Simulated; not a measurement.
Relaxed free-standing sheet of InBiH2 (a trial structure of the chair type):

```
CELL_PARAMETERS angstrom
4.83441 0.00000 0.00000
-2.41720 4.18672 0.00000
0.00000 0.00000 32.00000
ATOMIC_POSITIONS crystal
In 0.33333 0.66667 0.51360
Bi 0.66667 0.33333 0.48616
H 0.33333 0.66667 0.56818
H 0.66667 0.33333 0.43019
```

Method: DFT PBE+D3(BJ), scalar-relativistic, plane waves, PAW. Plane waves to 420 eV, a k mesh through Γ of 9×9×1 on the computed 4-atom cell and Gaussian smearing (0.02 eV); no spin polarisation. No periodic images along c.

| Property | Result |
| --- | --- |
| Band gap on the sampled k points | 0.32 eV |
| Least direct gap | 0.32 eV (the gap is direct) |
| Ionisation potential from the Kohn-Sham band edge | 5.42 eV (top face), 4.88 eV (bottom face) |
| Electron affinity from the Kohn-Sham band edge | 5.09 eV (top face), 4.55 eV (bottom face) |
| Bader charges (e) | In1 0.56, Bi2 -0.01, H3 -0.32, H4 -0.23 |

Path Γ–M–K–Γ, 16 steps a segment, one row in 4; levels in eV from the Fermi level, bands counted among those of the PAW valence electrons:

| k (1/Å) | point | band 13 | band 14 | band 15 | band 16 | band 17 | band 18 |
| --- | --- | --- | --- | --- | --- | --- | --- |
| 0.000 | Γ | -2.38 | -0.16 | -0.16 | 0.16 | 3.25 | 3.79 |
| 0.188 |  | -2.51 | -1.15 | -0.36 | 1.23 | 3.18 | 3.72 |
| 0.375 |  | -2.93 | -1.73 | -0.76 | 1.70 | 3.23 | 4.12 |
| 0.563 |  | -3.26 | -1.94 | -1.08 | 1.60 | 3.29 | 4.21 |
| 0.750 | M | -3.35 | -2.00 | -1.19 | 1.54 | 3.26 | 4.16 |
| 0.859 |  | -3.34 | -2.02 | -1.37 | 1.85 | 3.30 | 4.18 |
| 0.967 |  | -3.31 | -2.08 | -1.68 | 2.51 | 3.44 | 4.22 |
| 1.075 |  | -3.29 | -2.21 | -1.84 | 2.97 | 3.78 | 4.20 |
| 1.184 | K | -3.29 | -2.28 | -1.87 | 3.07 | 3.98 | 4.12 |
| 1.400 |  | -3.26 | -2.06 | -1.74 | 2.92 | 3.57 | 4.17 |
| 1.617 |  | -3.03 | -1.79 | -1.15 | 2.41 | 3.12 | 3.93 |
| 1.833 |  | -2.56 | -1.27 | -0.46 | 1.42 | 3.14 | 3.69 |
| 2.050 | Γ | -2.38 | -0.16 | -0.16 | 0.16 | 3.25 | 3.79 |

Spin-orbit coupling is left out, which matters for the bands of heavy elements. Gaps are read on the k points sampled, so a band crossing between them can be missed.

The PBE+D3(BJ) single point behind this (4 atoms in its input) took 2.3 min on one thread (processor not recorded). The program was a development build.
